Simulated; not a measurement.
An input:

```yaml
crystal:
  lattice:
    - [-4.3094383409, 4.3094383409, 4.3094383409]
    - [4.3094383409, -4.3094383409, 4.3094383409]
    - [4.3094383409, 4.3094383409, -4.3094383409]
  atoms:
    - { symbol: Mn, position: [0.3639847885, 0.0, 0.0], spin: -2.142, spin_axis: [0, 0, 1] }
    - { symbol: Mn, position: [0.6102726997, 0.3222506896, 1.0], spin: 0.432, spin_axis: [0, 0, 1] }
    - { symbol: Mn, position: [0.6102726997, 1.0, 0.3222506896], spin: 0.432, spin_axis: [0, 0, 1] }
    - { symbol: Mn, position: [0.8053164062, 0.6276202585, 0.0], spin: -0.121, spin_axis: [0, 0, 1] }
    - { symbol: Mn, position: [0.8053164062, 0.0, 0.6276202585], spin: -0.121, spin_axis: [0, 0, 1] }
    - { symbol: Mn, position: [0.8223038523, 0.1946835938, 0.1946835938], spin: -0.121, spin_axis: [0, 0, 1] }
    - { symbol: Mn, position: [0.0, 0.3639847885, 1.0], spin: -2.142, spin_axis: [0, 0, 1] }
    - { symbol: Mn, position: [0.3222506896, 0.6102726997, 0.0], spin: 0.432, spin_axis: [0, 0, 1] }
    - { symbol: Mn, position: [0.0, 0.6102726997, 0.3222506896], spin: 0.432, spin_axis: [0, 0, 1] }
    - { symbol: Mn, position: [0.6276202585, 0.8053164062, 1.0], spin: -0.121, spin_axis: [0, 0, 1] }
    - { symbol: Mn, position: [0.0, 0.8053164062, 0.6276202585], spin: -0.121, spin_axis: [0, 0, 1] }
    - { symbol: Mn, position: [0.1946835938, 0.8223038523, 0.1946835938], spin: -0.121, spin_axis: [0, 0, 1] }
    - { symbol: Mn, position: [0.0, 1.0, 0.3639847885], spin: -2.142, spin_axis: [0, 0, 1] }
    - { symbol: Mn, position: [0.0, 0.3222506896, 0.6102726997], spin: 0.432, spin_axis: [0, 0, 1] }
    - { symbol: Mn, position: [0.3222506896, 0.0, 0.6102726997], spin: 0.432, spin_axis: [0, 0, 1] }
    - { symbol: Mn, position: [0.0, 0.6276202585, 0.8053164062], spin: -0.121, spin_axis: [0, 0, 1] }
    - { symbol: Mn, position: [0.6276202585, 0.0, 0.8053164062], spin: -0.121, spin_axis: [0, 0, 1] }
    - { symbol: Mn, position: [0.1946835938, 0.1946835938, 0.8223038523], spin: -0.121, spin_axis: [0, 0, 1] }
    - { symbol: Mn, position: [0.0, 0.0, 1.0], spin: 2.889, spin_axis: [0, 0, 1] }
    - { symbol: Mn, position: [0.6360152115, 0.6360152115, 0.6360152115], spin: -2.142, spin_axis: [0, 0, 1] }
    - { symbol: Mn, position: [0.3897273003, 0.3897273003, 0.71197799], spin: 0.432, spin_axis: [0, 0, 1] }
    - { symbol: Mn, position: [0.71197799, 0.3897273003, 0.3897273003], spin: 0.432, spin_axis: [0, 0, 1] }
    - { symbol: Mn, position: [0.3897273003, 0.71197799, 0.3897273003], spin: 0.432, spin_axis: [0, 0, 1] }
    - { symbol: Mn, position: [0.6777493104, 0.6777493104, 0.28802201], spin: 0.432, spin_axis: [0, 0, 1] }
    - { symbol: Mn, position: [0.28802201, 0.6777493104, 0.6777493104], spin: 0.432, spin_axis: [0, 0, 1] }
    - { symbol: Mn, position: [0.6777493104, 0.28802201, 0.6777493104], spin: 0.432, spin_axis: [0, 0, 1] }
    - { symbol: Mn, position: [0.3723797415, 0.3723797415, 0.1776961477], spin: -0.121, spin_axis: [0, 0, 1] }
    - { symbol: Mn, position: [0.1776961477, 0.3723797415, 0.3723797415], spin: -0.121, spin_axis: [0, 0, 1] }
    - { symbol: Mn, position: [0.3723797415, 0.1776961477, 0.3723797415], spin: -0.121, spin_axis: [0, 0, 1] }
hamiltonian:
  xc: pbe
  pseudopotentials:
    kind: paw_fr
    paw:
      Mn: "pseudopotentials/Mn.paw"
basis:
  ecutwfc: 420
  fft_grid_basis: typed
kpoints:
  mp_grid: { grid: [3, 3, 3], shift: [0, 0, 0] }
magnetization:
  noncollinear: true
  spin_orbit: true
scf:
  occupations: { method: fermi_dirac, width: 0.05 }
```

Terminal output

```
Engine: dft, x86_64-unknown-linux-gnu
Pseudopotentials: kind: paw_fr
Pseudopotential: Mn, paw_fr, valence charge 15, recommended cutoff 420 eV (normal) 
Functional definition: PBE
  parameter kappa = 0.804
  parameter beta = 0.06672455060314922
  exchange = pbe_x(kappa = kappa, mu = beta*pi^2/3)
  correlation = pbe_c(beta = beta)
Crystal: 29 atoms, lattice volume = 320.127 Å³
Basis set: ecut = 420 eV, 6339 PW (Γ)
Bands: 522, of which v1, the nominal top of the filled ones, is band 435 counted from 1 (434 counted from 0)
Symmetry: 4 space group operations + 4 with time reversal
Magnetic group: BNS 121.331 (UNI 991), of the structure as read, at distance tolerance 6.8e-5 Å
k-points: 7 of 27 (time reversal used)
Projection manifold: j_resolved (fully-relativistic pseudo-atomic orbitals)
Non-local potential: Mn, projectors of the file, l = 0: 3, l = 1: 4, l = 2: 6, l = 3: 2
PAW form: soft (Blöchl's): semilocal exchange-correlation on the pseudo side does not see the compensation charge
PAW one-centre angular grid: Mn, 590 points (default); XC on 64 Gauss nodes
Initial density: superposition of atomic densities (chi_scale 0.1, normalization cell)
Starting moments: Σ|m| = 18.093 μB on 29 of 29 sites
Initial wavefunctions: pseudopotential atomic-orbital guess
Functional: x = pbe(κ = 0.804, μ = 0.2195149727645171), c = pbe(β = 0.06672455060314922)
SCF iter   1: F=—  HF=-113081.972188 eV  |F-HF|=—  |Δ(HF+E_count)|=         —  Δρ=1.50e-1  dr2=7.23e1  dr2_m=2.06e0  ethr=3.10e-3  |M|=8.18e-1 ∫|m|=1.40e1 μB  |m|>n=0.0e0 m-floor=0.0e0 τ_xc=0.0e0 mc-row=0.0e0  β_m=0.30  ⟨swp⟩=5.1  Hψ=16659  notcnv=0
spin=Noncollinear: Kerker preconditioning applied to the charge; magnetization (m_x, m_y, m_z) channels mix plain (no charge-response kernel on spin).
SCF iter   2: F=—  HF=-113076.190307 eV  |F-HF|=—  |Δ(HF+E_count)|=    5.78e0  Δρ=1.48e-1  dr2=6.68e1  dr2_m=2.73e-1  ethr=3.10e-3  |M|=2.22e0 ∫|m|=1.48e1 μB  |m|>n=0.0e0 m-floor=0.0e0 τ_xc=1.0e-3 mc-row=0.0e0  β_m=0.30  ⟨swp⟩=3.3  Hψ=7882  notcnv=0  defer=33
SCF iter   3: F=—  HF=-113073.540523 eV  |F-HF|=—  |Δ(HF+E_count)|=    2.65e0  Δρ=8.78e-2  dr2=3.33e1  dr2_m=3.04e-1  ethr=3.10e-3  |M|=9.62e-1 ∫|m|=1.49e1 μB  |m|>n=0.0e0 m-floor=0.0e0 τ_xc=2.0e-3 mc-row=0.0e0  β_m=0.30  ⟨swp⟩=3.7  Hψ=10264  notcnv=0  defer=64
SCF iter   4: F=—  HF=-113071.656212 eV  |F-HF|=—  |Δ(HF+E_count)|=    1.88e0  Δρ=3.97e-2  dr2=5.52e0  dr2_m=1.29e-1  ethr=3.10e-3  |M|=2.03e0 ∫|m|=1.57e1 μB  |m|>n=0.0e0 m-floor=0.0e0 τ_xc=2.1e-3 mc-row=0.0e0  β_m=0.30  ⟨swp⟩=5.0  Hψ=9047  notcnv=0  defer=8
SCF iter   5: F=—  HF=-113071.484463 eV  |F-HF|=—  |Δ(HF+E_count)|=   1.72e-1  Δρ=1.91e-2  dr2=1.05e0  dr2_m=1.04e-1  ethr=1.27e-3  |M|=1.88e0 ∫|m|=1.60e1 μB  |m|>n=0.0e0 m-floor=0.0e0 τ_xc=2.8e-3 mc-row=0.0e0  β_m=0.30  ⟨swp⟩=7.0  Hψ=7980  notcnv=0  defer=15
SCF iter   6: F=—  HF=-113071.601283 eV  |F-HF|=—  |Δ(HF+E_count)|=   1.17e-1  Δρ=2.40e-2  dr2=2.50e0  dr2_m=7.81e-2  ethr=2.42e-4  |M|=1.85e0 ∫|m|=1.61e1 μB  |m|>n=0.0e0 m-floor=0.0e0 τ_xc=3.6e-3 mc-row=0.0e0  β_m=0.30  ⟨swp⟩=6.9  Hψ=7002  notcnv=0  defer=16
...
SCF iter  48: F=—  HF=-113071.616094 eV  |F-HF|=—  |Δ(HF+E_count)|=   2.93e-7  Δρ=3.66e-5  dr2=5.44e-6  dr2_m=2.90e-7  ethr=1.12e-11  |M|=2.05e0 ∫|m|=1.95e1 μB  |m|>n=0.0e0 m-floor=0.0e0 τ_xc=1.2e-2 mc-row=0.0e0  β_m=0.87  ⟨swp⟩=3.0  Hψ=7468  notcnv=0  recentre
SCF iter  49: F=—  HF=-113071.616095 eV  |F-HF|=—  |Δ(HF+E_count)|=   5.65e-7  Δρ=5.43e-5  dr2=1.08e-5  dr2_m=3.14e-7  ethr=1.12e-11  |M|=2.05e0 ∫|m|=1.95e1 μB  |m|>n=0.0e0 m-floor=0.0e0 τ_xc=1.2e-2 mc-row=0.0e0  β_m=0.43  ⟨swp⟩=3.1  Hψ=8240  notcnv=0
SCF iter  50: F=—  HF=-113071.616096 eV  |F-HF|=—  |Δ(HF+E_count)|=   1.19e-6  Δρ=8.73e-5  dr2=3.16e-5  dr2_m=5.12e-7  ethr=1.12e-11  |M|=2.05e0 ∫|m|=1.95e1 μB  |m|>n=0.0e0 m-floor=0.0e0 τ_xc=1.3e-2 mc-row=0.0e0  β_m=0.06  ⟨swp⟩=3.1  Hψ=8289  notcnv=0  recentre
SCF iter  51: F=—  HF=-113071.616095 eV  |F-HF|=—  |Δ(HF+E_count)|=   1.33e-6  Δρ=1.82e-5  dr2=1.18e-6  dr2_m=4.87e-7  ethr=1.12e-11  |M|=2.05e0 ∫|m|=1.95e1 μB  |m|>n=0.0e0 m-floor=0.0e0 τ_xc=1.2e-2 mc-row=0.0e0  β_m=0.41  ⟨swp⟩=3.0  Hψ=8256  notcnv=0
SCF iter  52: F=—  HF=-113071.616095 eV  |F-HF|=—  |Δ(HF+E_count)|=   7.10e-7  Δρ=1.65e-5  dr2=1.21e-6  dr2_m=5.79e-7  ethr=1.12e-11  |M|=2.05e0 ∫|m|=1.95e1 μB  |m|>n=0.0e0 m-floor=0.0e0 τ_xc=1.3e-2 mc-row=0.0e0  β_m=0.73  ⟨swp⟩=3.9  Hψ=8530  notcnv=0
SCF iter  53: F=—  HF=-113071.616097 eV  |F-HF|=—  |Δ(HF+E_count)|=   1.25e-6  Δρ=2.03e-5  dr2=1.30e-6  dr2_m=6.29e-7  ethr=1.12e-11  |M|=2.05e0 ∫|m|=1.96e1 μB  |m|>n=0.0e0 m-floor=0.0e0 τ_xc=1.3e-2 mc-row=0.0e0  β_m=0.86  ⟨swp⟩=3.1  Hψ=8277  notcnv=0
SCF iter  54: F=—  HF=-113071.616096 eV  |F-HF|=—  |Δ(HF+E_count)|=   3.87e-7  Δρ=2.00e-5  dr2=1.86e-6  dr2_m=5.30e-7  ethr=1.12e-11  |M|=2.05e0 ∫|m|=1.96e1 μB  |m|>n=0.0e0 m-floor=0.0e0 τ_xc=1.3e-2 mc-row=0.0e0  ⟨swp⟩=2.0  Hψ=11662  notcnv=0
Mixer restart at iter 54: flushing history
iteration 54: the SCF's residuals had fallen too slowly under its mixing. It goes on by minimising its free energy, and can end on another state than longer mixing would; under `scf.algorithm: density_mixing` no SCF does so, but by `scf.convergence.dm_fallback`
SCF iter  55: F=—  HF=-113071.616097 eV  |F-HF|=—  |Δ(HF+E_count)|=   6.64e-7  Δρ=1.76e-5  dr2=9.91e-7  dr2_m=4.85e-7  ethr=1.12e-11  |M|=2.05e0 ∫|m|=1.95e1 μB  |m|>n=0.0e0 m-floor=0.0e0 τ_xc=1.3e-2 mc-row=0.0e0  ⟨swp⟩=8.1  Hψ=26805  notcnv=0
SCF iter  56: F=—  HF=-113071.616111 eV  |F-HF|=—  |Δ(HF+E_count)|=   1.44e-5  Δρ=3.81e-5  dr2=3.24e-6  dr2_m=1.39e-6  ethr=1.12e-11  |M|=2.05e0 ∫|m|=1.95e1 μB  |m|>n=0.0e0 m-floor=0.0e0 τ_xc=1.3e-2 mc-row=0.0e0  ⟨swp⟩=4.0  Hψ=19265  notcnv=0
SCF iter  57: F=—  HF=-113071.616111 eV  |F-HF|=—  |Δ(HF+E_count)|=   7.34e-8  Δρ=2.90e-5  dr2=4.11e-6  dr2_m=8.53e-7  ethr=1.12e-11  |M|=2.05e0 ∫|m|=1.95e1 μB  |m|>n=0.0e0 m-floor=0.0e0 τ_xc=1.3e-2 mc-row=0.0e0  ⟨swp⟩=2.9  Hψ=13614  notcnv=0
SCF iter  58: F=—  HF=-113071.616137 eV  |F-HF|=—  |Δ(HF+E_count)|=   2.59e-5  Δρ=4.65e-5  dr2=9.33e-6  dr2_m=1.80e-6  ethr=1.12e-11  |M|=2.05e0 ∫|m|=1.95e1 μB  |m|>n=0.0e0 m-floor=0.0e0 τ_xc=1.5e-2 mc-row=0.0e0  ⟨swp⟩=4.0  Hψ=19042  notcnv=0
SCF iter  59: F=—  HF=-113071.616138 eV  |F-HF|=—  |Δ(HF+E_count)|=   7.03e-7  Δρ=3.52e-5  dr2=2.90e-6  dr2_m=1.83e-6  ethr=1.12e-11  |M|=2.05e0 ∫|m|=1.95e1 μB  |m|>n=0.0e0 m-floor=0.0e0 τ_xc=1.5e-2 mc-row=0.0e0  ⟨swp⟩=2.6  Hψ=13840  notcnv=0
SCF iter  60: F=—  HF=-113071.616194 eV  |F-HF|=—  |Δ(HF+E_count)|=   5.60e-5  Δρ=5.58e-5  dr2=9.78e-6  dr2_m=4.36e-6  ethr=1.12e-11  |M|=2.05e0 ∫|m|=1.95e1 μB  |m|>n=0.0e0 m-floor=0.0e0 τ_xc=1.8e-2 mc-row=0.0e0  ⟨swp⟩=4.4  Hψ=18941  notcnv=0
SCF iter  61: F=—  HF=-113071.618393 eV  |F-HF|=—  |Δ(HF+E_count)|=   2.20e-3  Δρ=1.21e-3  dr2=6.13e-3  dr2_m=1.07e-4  ethr=1.12e-11  |M|=1.96e0 ∫|m|=1.97e1 μB  |m|>n=0.0e0 m-floor=0.0e0 τ_xc=6.9e-2 mc-row=0.0e0  ⟨swp⟩=6.4  Hψ=21537  notcnv=0
SCF iter  62: F=—  HF=-113071.619426 eV  |F-HF|=—  |Δ(HF+E_count)|=   1.03e-3  Δρ=1.25e-3  dr2=6.66e-3  dr2_m=9.42e-5  ethr=1.12e-11  |M|=1.90e0 ∫|m|=1.97e1 μB  |m|>n=0.0e0 m-floor=0.0e0 τ_xc=8.4e-2 mc-row=0.0e0  ⟨swp⟩=4.6  Hψ=19636  notcnv=0
SCF iter  63: F=—  HF=-113071.620454 eV  |F-HF|=—  |Δ(HF+E_count)|=   1.03e-3  Δρ=1.36e-3  dr2=7.82e-3  dr2_m=1.02e-4  ethr=1.12e-11  |M|=1.81e0 ∫|m|=1.97e1 μB  |m|>n=0.0e0 m-floor=0.0e0 τ_xc=9.9e-2 mc-row=0.0e0  ⟨swp⟩=5.0  Hψ=20193  notcnv=0
```

The calculation hadn't finished when its time ran out.

Time and hardware: the run behind this (29 atoms in its input) was stopped at its time limit after 56 min of wall time on 10 threads of Intel Xeon Platinum 8259CL (Skylake/Cascade Lake). Command: `dft run input.yaml --threads 10 --pin off --max-ram 40960MiB --backend cpu --events-out ev --progress --plain --runs-dir out`. The host was shared with other jobs. The program was a development build.
